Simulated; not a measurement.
# YbO (rocksalt): a single-point run

The task is a single-point run on YbO (rocksalt). The structure is shown as the input types it.

Computed with an electronic-structure code (DFT r2SCAN, scalar-relativistic, plane waves, PAW, unless a step's input says otherwise).

3 further runs of the same task are left out: 1 that didn't finish, 2 set aside as unsound or not needed.

### Step 1. The structure to begin with

The structure is cubic, space group Fm-3m (No. 225). Conventional cell: a = 3.817 Å, b = 3.817 Å, c = 3.817 Å, α = 90.00°, β = 90.00°, γ = 90.00°. Yb (site symmetry m-3m) is surrounded by 6 O at 1.91 Å. O (site symmetry m-3m) is surrounded by 6 Yb at 1.91 Å.

Structure file:

```cif
data_structure
_symmetry_space_group_name_H-M 'Fm-3m'
_symmetry_Int_Tables_number 225
_cell_length_a 3.8166
_cell_length_b 3.8166
_cell_length_c 3.8166
_cell_angle_alpha 90.000
_cell_angle_beta 90.000
_cell_angle_gamma 90.000
_cell_volume 55.59
loop_
_atom_site_label
_atom_site_type_symbol
_atom_site_symmetry_multiplicity
_atom_site_Wyckoff_symbol
_atom_site_fract_x
_atom_site_fract_y
_atom_site_fract_z
_atom_site_occupancy
Yb1 Yb 4 b 0.50000 0.00000 0.00000 1
O1 O 4 a 0.00000 0.00000 0.00000 1
```

### Step 2. Input and run

File input.yaml:

```yaml
crystal:
  lattice:
    - [0.0, 1.90828526, 1.90828526]
    - [1.90828526, 0.0, 1.90828526]
    - [1.90828526, 1.90828526, 0.0]
  atoms:
    - { symbol: Yb, position: [0.5, 0.5, 0.5] }
    - { symbol: O, position: [0.0, 0.0, 0.0] }
basis:
  ecutwfc: 500
  ecutrho_ratio: 4
kpoints:
  mp_grid: { grid: [12, 12, 12] }
hamiltonian:
  xc: r2scan
scf:
  occupations: { method: gaussian, width: 0.05 }
  max_iter: 100
output:
  forces: true
  stress: true
```

Launch:

```console
> dft run input.yaml --threads 2 --pin off --max-ram 2662MiB --backend cpu --events-out ev --progress --plain --runs-dir out
```

Q: Will this input give a usable result? If not, why, and what should change?

The run converged and reported no error. It gives a pressure of 410 GPa, which is large; a structure far from rest gives such values too, whatever the setting.

All distances are much too short, so cores begin to overlap. The shortest distance in the input is 1.91 Å, between atoms 1 (Yb) and 2 (O).

What to do: use the intended lattice or bond lengths.

Timing: of two timed runs behind this (inputs of 2 atoms), the shorter took 2.6 s of wall time and the longer 4.7 s, on 2 threads of Arm Neoverse V1. Among them: r2SCAN single point, 4.7 s. The hosts were shared, and the program was a development build.
